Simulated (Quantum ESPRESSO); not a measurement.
# KF (Carobbiite): phonons by linear response, part 3 of 5

How does KF (Carobbiite) vibrate, and is this structure a minimum?

Quantum ESPRESSO 7.5; DFT PBE, scalar-relativistic, plane waves, PseudoDojo norm-conserving pseudopotentials.

So far, highest frequency (cm⁻¹): step 7 (dispersion) 301.

## (10) Check by a frozen phonon

The atoms are moved along one mode, by 0.015 Å at most in any Cartesian component, and the restoring forces give its frequency without the response code: a check of the response kernel of this functional.

File frozen.in:

```
&control
   calculation = 'scf'
   prefix = 'x'
   outdir = './tmp'
   pseudo_dir = './pseudo'
   tprnfor = .true.
/
&system
   ibrav = 0
   nat = 2
   ntyp = 2
   ecutwfc = 92.0
   occupations = 'fixed'
   nbnd = 10
/
&electrons
   conv_thr = 1.0d-11
   mixing_beta = 0.7
   electron_maxstep = 100
/
ATOMIC_SPECIES
 K      39.0983  K.upf
 F      18.9984  F.upf
CELL_PARAMETERS angstrom
    -2.708005493    0.000000000    2.708005493
     0.000000000    2.708005493    2.708005493
    -2.708005493    2.708005493    0.000000000
ATOMIC_POSITIONS crystal
 K      0.002621480   0.000003946  -0.002695797
 F      0.494605691   0.499991037   0.505548095
K_POINTS automatic
 8 8 8 0 0 0
```

Command:

```bash
OMP_NUM_THREADS=1 mpirun -n 4 pw.x -nk 4 -in frozen.in > frozen.out
```

The program printed:

```text
[banner, memory and clock lines left out]
Program PWSCF v.7.5

     G-vector sticks info

     bravais-lattice index     =            0
     lattice parameter (alat)  =       7.2371  a.u.
     unit-cell volume          =     268.0249 (a.u.)^3
     number of atoms/cell      =            2
     number of atomic types    =            2
     number of electrons       =        16.00
     number of Kohn-Sham states=           10
     kinetic-energy cutoff     =      92.0000  Ry
     charge density cutoff     =     368.0000  Ry
     scf convergence threshold =      1.0E-11
     mixing beta               =       0.7000
     number of iterations used =            8  plain     mixing
     Exchange-correlation= PBE
                           (   1   4   3   4   0   0   0)

     celldm(1)=   7.237081  celldm(2)=   0.000000  celldm(3)=   0.000000
     celldm(4)=   0.000000  celldm(5)=   0.000000  celldm(6)=   0.000000

     crystal axes: (cart. coord. in units of alat)
               a(1) = (  -0.707107   0.000000   0.707107 )
               a(2) = (   0.000000   0.707107   0.707107 )
               a(3) = (  -0.707107   0.707107   0.000000 )

     reciprocal axes: (cart. coord. in units 2 pi/alat)
               b(1) = ( -0.707107 -0.707107  0.707107 )
               b(2) = (  0.707107  0.707107  0.707107 )
               b(3) = ( -0.707107  0.707107 -0.707107 )

     PseudoPot. # 1 for K  read from file:
     ./pseudo/K.upf
     Pseudo is Norm-conserving + core correction, Zval =  9.0
     Using radial grid of 2222 points,  6 beta functions with:
                l(1) =   0
                l(2) =   0
                l(3) =   1
                l(4) =   1
                l(5) =   2
                l(6) =   2

     PseudoPot. # 2 for F  read from file:
     ./pseudo/F.upf
     Pseudo is Norm-conserving + core correction, Zval =  7.0
     Using radial grid of  832 points,  5 beta functions with:
                l(1) =   0
                l(2) =   0
                l(3) =   1
                l(4) =   1
                l(5) =   2

     atomic species   valence    mass     pseudopotential
     K                 9.00    39.09830     K ( 1.00)
     F                 7.00    18.99840     F ( 1.00)

     No symmetry found

   Cartesian axes

     site n.     atom                  positions (alat units)
         1        K      tau(   1) = (   0.0000526  -0.0019034   0.0018565  )
         2        F      tau(   2) = (  -0.7072155   0.7110235   0.7032861  )

     number of k points=   260

     Number of k-points >= 100: set verbosity='high' to print them.

     Dense  grid:    31951 G-vectors     FFT dimensions: (  45,  45,  45)

     Initial potential from superposition of free atoms

     starting charge      15.9808, renormalised to      16.0000
     Starting wfcs are    9 randomized atomic wfcs +    1 random wfcs

     per-process dynamical memory:    61.9 Mb

     Self-consistent Calculation

     iteration #  1     ecut=    92.00 Ry     beta= 0.70
     Davidson diagonalization with overlap
     ethr =  1.00E-02,  avg # of iterations =  6.0

     total energy              =    -109.52013776 Ry
     estimated scf accuracy    <       0.28097888 Ry

     iteration #  2     ecut=    92.00 Ry     beta= 0.70
     Davidson diagonalization with overlap
     ethr =  1.76E-03,  avg # of iterations =  3.2

     total energy              =    -109.57202600 Ry
     estimated scf accuracy    <       0.35185058 Ry

     iteration #  3     ecut=    92.00 Ry     beta= 0.70
     Davidson diagonalization with overlap
     ethr =  1.76E-03,  avg # of iterations =  2.1

     total energy              =    -109.64856373 Ry
     estimated scf accuracy    <       0.00251914 Ry

     iteration #  4     ecut=    92.00 Ry     beta= 0.70
     Davidson diagonalization with overlap
     ethr =  1.57E-05,  avg # of iterations =  5.8

     total energy              =    -109.64940482 Ry
     estimated scf accuracy    <       0.00025427 Ry

     iteration #  5     ecut=    92.00 Ry     beta= 0.70
     Davidson diagonalization with overlap
     ethr =  1.59E-06,  avg # of iterations =  4.1

     total energy              =    -109.64942616 Ry
     estimated scf accuracy    <       0.00002023 Ry

     iteration #  6     ecut=    92.00 Ry     beta= 0.70
     Davidson diagonalization with overlap
     ethr =  1.26E-07,  avg # of iterations =  2.9

     total energy              =    -109.64943447 Ry
     estimated scf accuracy    <       0.00000323 Ry

     iteration #  7     ecut=    92.00 Ry     beta= 0.70
     Davidson diagonalization with overlap
     ethr =  2.02E-08,  avg # of iterations =  2.0

     total energy              =    -109.64943503 Ry
     estimated scf accuracy    <       0.00000008 Ry

     iteration #  8     ecut=    92.00 Ry     beta= 0.70
     Davidson diagonalization with overlap
     ethr =  5.28E-10,  avg # of iterations =  3.6

     total energy              =    -109.64943507 Ry
     estimated scf accuracy    <          5.0E-09 Ry

     iteration #  9     ecut=    92.00 Ry     beta= 0.70
     Davidson diagonalization with overlap
     ethr =  3.10E-11,  avg # of iterations =  3.5

     total energy              =    -109.64943507 Ry
     estimated scf accuracy    <          3.8E-10 Ry

     iteration # 10     ecut=    92.00 Ry     beta= 0.70
     Davidson diagonalization with overlap
     ethr =  2.40E-12,  avg # of iterations =  3.0

     total energy              =    -109.64943507 Ry
     estimated scf accuracy    <          2.9E-11 Ry

     iteration # 11     ecut=    92.00 Ry     beta= 0.70
     Davidson diagonalization with overlap
     ethr =  1.79E-13,  avg # of iterations =  3.7

     End of self-consistent calculation

     Number of k-points >= 100: set verbosity='high' to print the bands.

     highest occupied, lowest unoccupied level (ev):     1.2625    7.2528

!    total energy              =    -109.64943507 Ry
     estimated scf accuracy    <          3.8E-12 Ry

     The total energy is the sum of the following terms:
     one-electron contribution =     -42.91339751 Ry
     hartree contribution      =      28.90998941 Ry
     xc contribution           =     -23.99781406 Ry
     ewald contribution        =     -71.64821291 Ry

     convergence has been achieved in  11 iterations

     Forces acting on atoms (cartesian axes, Ry/au):

     atom    1 type  1   force =    -0.00003062    0.00110890   -0.00108146
     atom    2 type  2   force =     0.00003062   -0.00110890    0.00108146

     Total force =     0.002191     Total SCF correction =     0.000001

     XML data file, charge density, pseudopotentials, collected wavefunctions
```

Elapsed: 44 s, on 4 MPI ranks of Arm Neoverse V2, shared host; 2.9 min of CPU time.

Read from the output:

| Property | Result |
| --- | --- |
| gap on the k-mesh | 5.990 eV |
| frequency from the forces | 164.9 cm⁻¹ |
| frequency from linear response | 164.9 cm⁻¹ |

The forces give 164.9 cm⁻¹ against 164.9 cm⁻¹ from linear response after the sum rule.

## (11) Sum rules set otherwise: a sum rule for molecules or wires on a crystal

This rule also removes rotations, which suits wires and not a crystal; it is tried to see the harm.

File dynmat.in:

```
&input
   fildyn = 'x.dyn1'
   asr = 'one-dim'
   fileig = 'dynmat.eig'
   lperm = .true.
/
```

Command:

```bash
dynmat.x -in dynmat.in > dynmat.out
```

The program printed:

```text
[banner, memory and clock lines left out]
Program DYNMAT v.7.5

     Reading Dynamical Matrix from file x.dyn1
     ...Force constants read
     ...epsilon and Z* read
asr rotation axis in 1D system=    3
     Acoustic Sum Rule: || Z*(ASR) - Z*(orig)|| =    1.603079E+00
     Acoustic Sum Rule: ||dyn(ASR) - dyn(orig)||=    5.260612E-02
     A direction for q was not specified:TO-LO splitting will be absent

     Polarizability (A^3 units)
     multiply by 0.758566 for Clausius-Mossotti correction
         3.017830    0.000000   -0.000000
         0.000000    3.017830   -0.000000
        -0.000000    0.000000    3.017830

     IR activities are in (D/A)^2/amu units

# mode   [cm-1]    [THz]      IR
    1     -0.00   -0.0000    0.0000
    2      0.00    0.0000    0.0000
    3      0.00    0.0000    0.0000
    4      0.00    0.0000    0.0000
    5    164.87    4.9426    2.3186
    6    164.87    4.9426    2.3186

Electronic dielectric permittivity tensor (relative, adimensional)
         1.954830    0.000000   -0.000000
         0.000000    1.954830   -0.000000
        -0.000000    0.000000    1.954830

 ... with zone-center polar mode contributions
         4.245213   -2.290382    0.000000
        -2.290382    4.245213   -0.000000
         0.000000   -0.000000    6.535595
```

Wall time 0.45 s (1 thread).

The program raised no error, yet the settings are not those of a careful run.

The fault: a sum rule for molecules or wires on a crystal; 1 optical mode is projected out to zero frequency, as if it were a rotation, and the static dielectric tensor is spoilt.

For a crystal the rule has to be 'simple' or 'crystal'.

Zone-centre frequencies as printed; negative means imaginary. Modes:

```csv
mode,frequency (cm⁻¹)
1,0
2,0
3,0
4,0
5,164.9
6,164.9
```

## (12) The LO-TO splitting (1 0 0)

A longitudinal polar mode sets up a macroscopic field that stiffens it; the term hangs on the direction from which q goes to zero.

File dynmat.in:

```
&input
   fildyn = 'x.dyn1'
   asr = 'simple'
   fileig = 'dynmat.eig'
   q(1) = 1.0
   q(2) = 0.0
   q(3) = 0.0
/
```

Command:

```bash
dynmat.x -in dynmat.in > dynmat.out
```

The program printed:

```text
[banner, memory and clock lines left out]
Program DYNMAT v.7.5

     Reading Dynamical Matrix from file x.dyn1
     ...Force constants read
     ...epsilon and Z* read

     Polarizability (A^3 units)
     multiply by 0.758566 for Clausius-Mossotti correction
         3.017830    0.000000   -0.000000
         0.000000    3.017830   -0.000000
        -0.000000    0.000000    3.017830

     IR activities are in (D/A)^2/amu units

# mode   [cm-1]    [THz]      IR
    1      0.00    0.0000    0.0000
    2      0.00    0.0000    0.0000
    3      0.00    0.0000    0.0000
    4    164.86    4.9423    2.3186
    5    164.86    4.9423    2.3186
    6    301.45    9.0372    2.3186
```

The job ended after 0.45 s (1 thread).

This step gave:

```yaml
highest_mode_moved_by_the_lo_to_term: 301.4 cm⁻¹
```

Zone-centre frequencies as printed; negative means imaginary. Modes:

```csv
mode,frequency (cm⁻¹)
1,0
2,0
3,0
4,164.9
5,164.9
6,301.4
```

The field moves one mode, from 165 to 301 cm⁻¹; the others stay.

## (13) The dispersion under another sum rule (asr no)

The sum rule corrects the force constants themselves, so it can shift branches at any wavevector, low ones most.

File matdyn.in:

```
&input
   asr = 'no'
   flfrc = 'x.fc'
   flfrq = 'x.freq'
   flvec = 'x.modes'
   q_in_band_form = .true.
   q_in_cryst_coord = .true.
/
8
  0.0000000   0.0000000   0.0000000   8  ! GAMMA
  0.0000000   0.5000000   0.5000000   8  ! X
  0.0000000   0.6250000   0.3750000   1  ! U
 -0.3750000   0.3750000   0.0000000   8  ! K
  0.0000000   0.0000000   0.0000000   8  ! GAMMA
  0.0000000   0.5000000   0.0000000   8  ! L
 -0.2500000   0.5000000   0.2500000   8  ! W
  0.0000000   0.5000000   0.5000000   1  ! X
```

Command:

```bash
matdyn.x -in matdyn.in > matdyn.out
```

The program printed:

```text
[banner, memory and clock lines left out]
Program MATDYN v.7.5

 mass for atomic type   1 not given; uses mass from file x.fc
 mass for atomic type   2 not given; uses mass from file x.fc
```

Run time: 0.49 s. Hardware: 1 thread.

This step gave:

* lowest frequency on the path: 1.544 cm⁻¹

At the labelled points the branches move by no more than 1.6 cm⁻¹.

## (14) A changed mass

Force constants don't depend on the masses, so an isotope effect costs no new response.

File matdyn.in:

```
&input
   asr = 'simple'
   flfrc = 'x.fc'
   flfrq = 'x.freq'
   flvec = 'x.modes'
   q_in_band_form = .true.
   q_in_cryst_coord = .true.
   amass(1) = 39.098
   amass(2) = 37.997
/
8
  0.0000000   0.0000000   0.0000000   8  ! GAMMA
  0.0000000   0.5000000   0.5000000   8  ! X
  0.0000000   0.6250000   0.3750000   1  ! U
 -0.3750000   0.3750000   0.0000000   8  ! K
  0.0000000   0.0000000   0.0000000   8  ! GAMMA
  0.0000000   0.5000000   0.0000000   8  ! L
 -0.2500000   0.5000000   0.2500000   8  ! W
  0.0000000   0.5000000   0.5000000   1  ! X
```

Command:

```bash
matdyn.x -in matdyn.in > matdyn.out
```

The program printed:

```text
[banner, memory and clock lines left out]
Program MATDYN v.7.5
```

Wall time 0.49 s (1 thread).

This step gave:

```yaml
lowest_frequency_on_the_path: 0 cm⁻¹
```

Matdyn.x, sum rule simple. The phonon branches at the labelled points (cm⁻¹):

```csv
point,branch 1,branch 2,branch 3,branch 4,branch 5,branch 6
Γ,0,0,0,134,134,246
halfway,56,56,113,138,138,204
X,78,78,136,142,142,163
halfway,82,93,134,139,145,160
U,90,125,127,131,151,154
jump to K,90,125,127,131,151,154
halfway,70,80,113,120,140,215
Γ,0,0,0,134,134,246
halfway,62,62,99,128,128,230
L,104,104,109,109,174,187
halfway,103,106,123,130,157,170
W,116,116,127,128,149,149
halfway,92,98,132,141,144,158
X,78,78,136,142,142,163
```

The phonon branches as a text plot (rows in cm⁻¹):

```
    240 |**                        *********
    230 |  **                    **         *
    220 |    *                  *            **
    210 |                                      *
    199 |     **              **                *
    189 |       **                               ***
    179 |                   **                   *  **
    169 |         ***                             *****
    159 |            *******                    *     ***    ****
    148 |              *******                         *******
    138 |*****************  *************      *       **   *****
    128 |       **       **   ** ****    ******       ********
    118 |     **         * *  ***            ****   **   ****
    107 |                   **                   ********  **
     97 |              **  *  **            *   *   **       *
     87 |    *        * ***   ** **            *             ***
     77 |         ******        *          * **                 *
     66 |  **   **              *****       *
     56 |     **                 **      **
     46 |    *                     **      *
     36 | ***                      ***   **
     26 |                            *  *
     15 | *                          *  *
      5 |*                            **
         Γ           X  U|K            Γ         L        W     X
```

The top of the path falls from 301 to 246 cm⁻¹, a ratio of 0.81; a mode of that atom alone would give 0.71.

## (15) Ground state, volume × 0.97

Bonds stiffen under compression, so frequencies follow the volume; the atoms are not relaxed anew.

File scf.in:

```
&control
   calculation = 'scf'
   prefix = 'x'
   outdir = './tmp'
   pseudo_dir = './pseudo'
   tprnfor = .true.
   tstress = .true.
/
&system
   ibrav = 0
   nat = 2
   ntyp = 2
   ecutwfc = 92.0
   occupations = 'fixed'
   nbnd = 10
/
&electrons
   conv_thr = 1.0d-12
   mixing_beta = 0.7
   electron_maxstep = 100
/
ATOMIC_SPECIES
 K      39.0983  K.upf
 F      18.9984  F.upf
CELL_PARAMETERS angstrom
    -2.680650032    0.000000000    2.680650032
     0.000000000    2.680650032    2.680650032
    -2.680650032    2.680650032    0.000000000
ATOMIC_POSITIONS crystal
 K      0.000000000   0.000000000   0.000000000
 F      0.500000000   0.500000000   0.500000000
K_POINTS automatic
 8 8 8 0 0 0
```

Command:

```bash
OMP_NUM_THREADS=1 mpirun -n 4 pw.x -nk 4 -in scf.in > scf.out
```

The program printed:

```text
[banners, grids, parts of the stress and lines that vanish by symmetry left out]
[banner, memory and clock lines left out]
Program PWSCF v.7.5

[...]
kinetic-energy cutoff     =      92.0000  Ry
     charge density cutoff     =     368.0000  Ry
     scf convergence threshold =      1.0E-12
[...]
Exchange-correlation= PBE
                           (   1   4   3   4   0   0   0)
[...]
48 Sym. Ops., with inversion, found
[...]
number of k points=    29
[...]
End of self-consistent calculation
[...]
highest occupied, lowest unoccupied level (ev):     1.4693    7.6157
!    total energy              =    -109.64922654 Ry
[...]
convergence has been achieved in  12 iterations
[...]
atom    1 type  1   force =     0.00000000   -0.00000000   -0.00000000
     atom    2 type  2   force =    -0.00000000    0.00000000    0.00000000
     Total force =     0.000000     Total SCF correction =     0.000000
[...]
total   stress  (Ry/bohr**3)                   (kbar)     P=        9.49
[...]
XML data file, charge density, pseudopotentials, collected wavefunctions
```

Run time: 7 s. Hardware: 4 MPI ranks.

Numbers from this step:

* volume per atom: 19.26 Å³
* pressure: 0.9490 GPa
* gap on the k-mesh: 6.146 eV

(Continued in part 4 of 5.)

[Host names and launcher messages were left out of these logs when they were recorded.]

[Logs are printed without paths, hosts, clocks, repeated set-up lines and the standing remarks that a program may print on its own settings, such as how far it seeks lower states.]

[Hosts, paths, dates, database ids (printed as entryN), source tags and the programs' standing remarks are cut or masked in the printed files.]
